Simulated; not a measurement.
All numbers below come from DFT PBE, scalar-relativistic, plane waves, PAW. Settings: cutoff 420 eV, Γ-centred meshes spaced at most about 0.3 Å⁻¹ (2π included), Gaussian smearing. No spin polarisation.

Temperature and zero-point effects are left out.

Two forms of Lu₃AlN₄ were relaxed alike.

A. Space group Pmm2 (No. 25), orthorhombic, a = 3.245 Å, b = 6.476 Å, c = 4.783 Å. Around Lu on a site of symmetry mm2 lie 6 N at 2.33–2.45 Å, 2 Al at 3.24 Å and 10 Lu at 3.25–3.34 Å; around Lu on a site of symmetry m lie 5 N at 2.28–2.33 Å, 1 N at 2.47 Å, 3 Lu at 3.14–3.25 Å and 2 Al at 3.17 Å; around Al lie 1 N at 1.95 Å, 4 N at 2.21 Å, 1 N at 2.83 Å, 10 Lu at 3.17–3.41 Å and 2 Al at 3.25 Å; N on a site of symmetry mm2 is surrounded by 1 Al at 1.95 Å and 4 Lu at 2.28 Å; N on a second site of symmetry mm2 has 6 Lu at 2.33–2.45 Å; 1 more site not described.

B. Space group R-3m (No. 166), trigonal, a = 3.274 Å, c = 31.742 Å. Around Lu on a site of symmetry -3m lie 6 N at 2.35 Å; around Lu on a site of symmetry 3m lie 6 N at 2.34–2.35 Å and 3 Al at 3.14 Å; Al has 6 N at 2.20 Å and 6 Lu at 3.14 Å; N on its first site is surrounded by 6 Lu at 2.35 Å; N on its second site is surrounded by 3 Al at 2.20 Å and 3 Lu at 2.34 Å.

Task: Which is lower in energy, and by how much?

Result: B is lower, by 36 meV/atom. A has Lu and Al ordered on rock salt sites, space group Pmm2 (No. 25), 12.6 Å³/atom and a gap of 0.38 eV on its mesh; B has Lu and Al ordered on rock salt sites, space group R-3m (No. 166), 12.3 Å³/atom and a gap of 0.20 eV. Counting N atoms around Al and Lu (those within 1.25 times the shortest such distance or 1.15 times the sum of covalent radii; a plus sign parts nearer from farther groups), A has Lu 6, Al 1+4 and B has Lu 6, Al 6. Both come from invented guesses.

Kohn–Sham gaps at this level usually fall short of measured ones. Cells relaxed within their symmetry can be saddle points.
